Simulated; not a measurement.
The elements of this relaxed trial crystal are hidden behind letters.

```
lattice vectors (Å)
   3.2314   -6.1010    0.0000
   3.2314    6.1010    0.0000
   0.0000    0.0000    7.0379
fractional positions
X 0.6038 0.3962 0.2615
X 0.3962 0.6038 0.7615
Z 0.9535 0.0465 0.9856
Z 0.0465 0.9535 0.4856
Q 0.8039 0.1961 0.6162
Q 0.1223 0.4306 0.3182
Q 0.4306 0.1223 0.8182
Q 0.1961 0.8039 0.1162
Q 0.8777 0.5694 0.8182
Q 0.5694 0.8777 0.3182
```

All numbers below come from an electronic-structure code, DFT PBE, scalar-relativistic, plane waves, PAW. The final run on the 10-atom cell used 420 eV, a Γ-centred 8×6×6 mesh, 0.10 eV smearing and no spin polarisation.

```
Space group                               : Cmc2_1 (No. 36)
Conventional cell                         : a = 6.463 Å, b = 12.202 Å, c = 7.038 Å
Volume per atom                           : 27.75 Å³
Density                                   : 3.06 g/cm³
Energy over the elements                  : +0.19 eV/atom
Gap on the 8×6×6 mesh of the 10-atom cell : 0 eV (a metal)
```

Energies are uncorrected and count from the elements' standard states at the same level.

Q: X is an s-block element of period 5, Z is a d-block element of period 5 and Q is a p-block element of period 3. Which elements are they?

A: X = Rb, Z = Y, Q = Al, so the formula is RbYAl3. Density times volume gives a mean mass of 3.06 × 27.75/1.6605 = 51.1 u per atom, and this set has 51.1 u. Among the elements that the hints allow, noble gases aside, only these give it. Around Rb lie 9 Al at 3.48–3.57 Å, 2 Y at 3.66 Å, 2 Y at 4.19 Å, 2 Al at 4.22 Å and 2 Rb at 4.34 Å; around Y lie 6 Al at 3.10–3.25 Å, 2 Rb at 3.66 Å, 2 Y at 3.70 Å, 2 Al at 4.10 Å and 2 Rb at 4.19 Å; around Al on a site of symmetry m lie 4 Al at 2.73–2.80 Å, 2 Y at 3.10–3.18 Å and 3 Rb at 3.49–3.57 Å; 1 more site not described.

This cell was reached by moving the atoms of another relaxed cell at random and relaxing again, last within the group found; it had no such test of its own.

Wall times with 10 atoms in the input, where recorded: PBE single point, 11 s; PBE cell relaxation (2 runs), 36 s to 4.3 min each. They ran on one thread of Intel Xeon 6975P-C (Granite Rapids). Launch command: `dft run input.yaml --threads 1 --pin off --max-ram 2560MiB --backend cpu --events-out ev --progress --plain --runs-dir out`. This isn't a like-for-like benchmark. The hosts were shared, and the program was a development build.
